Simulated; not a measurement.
**Y₂Sn₂Pd₃Pt: reading a single point**

```xyz
8
Lattice="-6.7423 3.3942 3.3845 3.3630 -0.0183 3.3866 3.3538 3.3688 -0.0092" Properties=species:S:1:pos:R:3 pbc="T T T"
Y     3.1233    3.4002    3.3143
Y    -3.5315    3.5236    3.4600
Pd    1.7813    1.6201    1.8140
Pt    1.5323    5.2641    4.8037
Pd   -1.7185    1.5475    1.8727
Pd   -1.3607    5.2532    5.2356
Sn    0.1415    0.1447    0.1070
Sn    0.0148    3.2581    3.2648
```

The numbers come from plane-wave PAW DFT: PBE, no spin polarisation, 420 eV, 3×5×5 (shifted by 0.5, 0, 0.5 steps) k points, cold occupations (width 0.0498 eV). Nothing was relaxed.

(1) What is the formation energy?

(2) What does the stress say?

(3) Describe some of the short contacts.

(4) Where is the largest force?

(5) Is there a gap?

Origin: a cell with a point defect, so it need not be a known compound. Caveats: the k mesh is coarse if the cell is a metal; atoms or cell far from equilibrium.

Results:

(1) -0.72 eV an atom against the elements' usual phases (free molecules for gases, crystals otherwise, with no correction for O₂ or N₂), so it is bound against them; other compounds may still compete. Relaxing would lower it.

(2) The pressure is 7.7 GPa (compression positive), so with the atoms held at these fractions the cell would first expand; the forces are large, so a full relaxation may end otherwise. The principal stresses 5.4, 6.7, 11.0 GPa differ, so its shape would change too.

(3) Y–Pd at 2.57 Å: least valence density 0.41 e/Å³ and ELF 0.18 there. Pd–Sn at 2.71 Å: least valence density 0.34 e/Å³ and ELF 0.30 there. Y–Pt at 2.72 Å: least valence density 0.36 e/Å³ and ELF 0.23 there. Both are smooth PAW fields, read partly inside the augmentation spheres.

(4) The largest is on Y1: 2.86 eV/Å, components (2.28, -0.57, 1.62). It makes 154° with the line to a nearest neighbour, Pd5 at 2.57 Å, pointing away from it.

(5) It is a metal, with about 3.7 states/eV a cell as the mean within 0.25 eV of the Fermi level, mostly Sn p (31 %), Y d (29 %) and Pd d (21 %).

The run behind this (8 atoms in its input) took 2.5 min of wall time on 2 threads (processor not recorded). The program was a development build.
